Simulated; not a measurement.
input.yaml

```yaml
crystal:
  lattice:
    - [-1.6279035475, 1.6280562755, 1.2423689455]
    - [1.6280562755, -1.6279035475, 1.2423689455]
    - [3.0525904719, 3.0525904719, -1.2420892239]
  atoms:
    - { symbol: Fe, position: [1.73639e-05, 0.9999826361, 1.0], spin: 2.623 }
    - { symbol: Fe, position: [0.7499826361, 0.2500173639, 0.5], spin: 2.623 }
hamiltonian:
  xc: rpbe
  pseudopotentials:
    kind: paw
    paw:
      Fe: "pseudopotentials/Fe.paw"
basis:
  ecutwfc: 420
  fft_grid_basis: typed
kpoints:
  mp_grid: { grid: [24, 24, 12], shift: [0, 0, 0] }
magnetization:
  spin_polarized: true
scf:
  occupations: { method: fermi_dirac, width: 0.05 }
```

Terminal output

```
Engine: dft, aarch64-unknown-linux-gnu
Pseudopotentials: kind: paw
Pseudopotential: Fe, paw, valence charge 16, recommended cutoff 420 eV (normal) 
Functional definition: RPBE
  parameter kappa = 0.804
  parameter beta = 0.06672455060314922
  exchange = rpbe_x(kappa = kappa, mu = beta*pi^2/3)
  correlation = pbe_c(beta = beta)
Crystal: 2 atoms, lattice volume = 24.697 Å³
Basis set: ecut = 420 eV, 485 PW (Γ)
Bands: 23, of which v1, the nominal top of the filled ones, is band 16 counted from 1 (15 counted from 0)
Symmetry: 4 space group operations
Space group: C2/c (ITA 15), of the structure as read, at distance tolerance 2.9e-5 Å
Magnetic group: BNS 15.85 (UNI 92), of the structure as read, at distance tolerance 2.9e-5 Å
k-points: 1814 of 6912
Non-local potential: Fe, projectors of the file, l = 0: 3, l = 1: 2, l = 2: 3, l = 3: 1
PAW form: soft (Blöchl's): semilocal exchange-correlation on the pseudo side does not see the compensation charge
PAW frozen core: Fe, regenerated for the run's functional, and the local potential with it (the file was generated under x = pbe(κ = 0.804, μ = 0.2195149727645171), c = pbe(β = 0.06672455060314922))
PAW one-centre angular grid: Fe, 590 points (default); XC on 64 Gauss nodes
Initial density: superposition of atomic densities (chi_scale 0.1, normalization cell)
Starting moments: Σ|m| = 5.246 μB on 2 of 2 sites
Initial wavefunctions: pseudopotential atomic-orbital guess
Functional: x = rpbe, c = pbe(β = 0.06672455060314922)
SCF iter   1: F=—  HF=-8970.027663 eV  |F-HF|=—  |Δ(HF+E_count)|=         —  Δρ=7.43e-2 (↑3.18e-2 ↓7.43e-2)  dr2=1.74e0  dr2_m=1.53e-1  M=4.923 μB ∫|m|=5.011 μB  β_m=0.30  ethr=3.10e-3  ⟨swp⟩=4.8  Hψ=306614  notcnv=0
Mixer restart at iter 1: flushing history
SCF iter   2: F=—  HF=-8969.540142 eV  |F-HF|=—  |Δ(HF+E_count)|=   4.88e-1  Δρ=5.23e-2 (↑2.45e-2 ↓5.23e-2)  dr2=1.80e-1  dr2_m=3.22e-1  M=5.193 μB ∫|m|=5.327 μB  β_m=0.42  ethr=3.10e-3  ⟨swp⟩=2.5  Hψ=149898  notcnv=0  defer=4537
SCF iter   3: F=—  HF=-8969.895218 eV  |F-HF|=—  |Δ(HF+E_count)|=   3.55e-1  Δρ=3.53e-2 (↑3.53e-2 ↓2.25e-2)  dr2=3.50e-2  dr2_m=1.80e-1  M=5.252 μB ∫|m|=5.442 μB  β_m=0.71  ethr=5.62e-4  ⟨swp⟩=2.0  Hψ=120682  notcnv=0  defer=4539
SCF iter   4: F=—  HF=-8970.307954 eV  |F-HF|=—  |Δ(HF+E_count)|=   4.13e-1  Δρ=1.85e-2 (↑1.85e-2 ↓5.86e-3)  dr2=3.42e-2  dr2_m=3.14e-2  M=5.198 μB ∫|m|=5.447 μB  β_m=0.86  ethr=1.09e-4  ⟨swp⟩=2.7  Hψ=176490  notcnv=0  defer=4539
SCF iter   5: F=—  HF=-8970.356964 eV  |F-HF|=—  |Δ(HF+E_count)|=   4.90e-2  Δρ=2.08e-3 (↑7.99e-4 ↓2.08e-3)  dr2=4.00e-4  dr2_m=4.42e-4  M=5.153 μB ∫|m|=5.439 μB  β_m=0.88  ethr=1.07e-4  ⟨swp⟩=2.7  Hψ=162009  notcnv=0  defer=4642
SCF iter   6: F=—  HF=-8970.357179 eV  |F-HF|=—  |Δ(HF+E_count)|=   2.15e-4  Δρ=1.27e-3 (↑2.80e-4 ↓1.27e-3)  dr2=2.93e-4  dr2_m=8.19e-5  M=5.154 μB ∫|m|=5.443 μB  β_m=0.89  ethr=1.25e-6  ⟨swp⟩=2.0  Hψ=123544  notcnv=0  defer=4620
SCF iter   7: F=—  HF=-8970.357128 eV  |F-HF|=—  |Δ(HF+E_count)|=   5.15e-5  Δρ=5.52e-5 (↑5.52e-5 ↓4.50e-5)  dr2=2.33e-7  dr2_m=3.58e-7  M=5.157 μB ∫|m|=5.447 μB  β_m=0.95  ethr=9.16e-7  ⟨swp⟩=1.6  Hψ=104500  notcnv=0  defer=4620
SCF iter   8: F=—  HF=-8970.357131 eV  |F-HF|=—  |Δ(HF+E_count)|=   2.82e-6  Δρ=5.97e-5 (↑1.99e-5 ↓5.97e-5)  dr2=3.61e-7  dr2_m=3.40e-7  M=5.157 μB ∫|m|=5.447 μB  β_m=0.95  ethr=7.29e-10  ⟨swp⟩=2.2  Hψ=138917  notcnv=0  defer=4620
SCF iter   9: F=—  HF=-8970.357131 eV  |F-HF|=—  |Δ(HF+E_count)|=   9.16e-8  Δρ=9.77e-6 (↑4.68e-6 ↓9.77e-6)  dr2=6.29e-9  dr2_m=1.10e-8  M=5.157 μB ∫|m|=5.448 μB  β_m=0.93  ethr=7.29e-10  ⟨swp⟩=2.2  Hψ=115206  notcnv=0  defer=4620
SCF iter  10: F=-8970.357131 eV  HF=-8970.357131 eV  |F-HF|=3.09e-11  |Δ(HF+E_count)|=   2.58e-9  Δρ=4.19e-7 (↑3.28e-7 ↓4.19e-7)  dr2=1.11e-11  dr2_m=2.22e-11  M=5.157 μB ∫|m|=5.448 μB  ethr=1.96e-11  ⟨swp⟩=1.0  Hψ=232329  notcnv=0
SCF 1 converged in 10 iterations: F = -8970.357131 eV  dr2 = 1.11e-11
SCF converged after 10 iterations
Magnetization: 5.1573 μB (18.5787 up, 13.4213 down)
Absolute magnetization: 5.4477 μB (∫|ρ↑−ρ↓|, with the PAW one-centre terms)
Spin contamination: 0.1075 ħ² per cell (⟨S²⟩ above its minimum at these occupations)
Per-site moments (μB) at R_I (Å): [(2.6353714016121277, 1.0249543839099045), (2.6353714016121277, 1.0249543839099045)]
Free energy (F): -8970.357131 eV
Harris-Foulkes:  -8970.357131 eV  (|F-HF|=3.09e-11)
Internal energy: -8970.345807 eV  (E = F + TS)
E sigma→0 (E₀):  -8970.351469 eV
Entropy (-TS):   -0.011324 eV (-5.662 meV/atom)
Fermi energy:    17.020946 eV
--- Per-component energies (eV) ---
  E_band       = -472.230549
  E_kinetic    = 695.882482
  E_local      = -4345.946856  (includes V_loc(G=0)·N_el)
  E_nonlocal   = 440.473262
  E_hartree    = 1819.753105
  E_xc         = -234.166803
  E_vxc        = -300.910993  (∫ρ·V_xc dr)
  E_paw        = -2745.078368  (= ΣΔE_a)
  E_vpaw       = -601.236155  (= ΣTr[D̂ρ^β])
  E_aug_tail   = 0.001598  (compensation charges beyond the density's cutoff)
  E_ewald      = -4601.167988
  E_core_change = -0.096238  (= ΣΔE_core)
  E_smearing   = -0.011324  (= −TS)
  E_closure    = 0.000000  (closes the sum)
  Σ components = -8970.357131   (vs F -8970.357131, Δ=0.00e0)
```

Launched by

```sh
dft run input.yaml --threads 2 --pin off --max-ram 5120MiB --backend cpu --events-out ev --progress --plain --runs-dir out
```

On 2 threads of Arm Neoverse V2 (shared host) this took about 62 s of wall time and 120 s of CPU time.
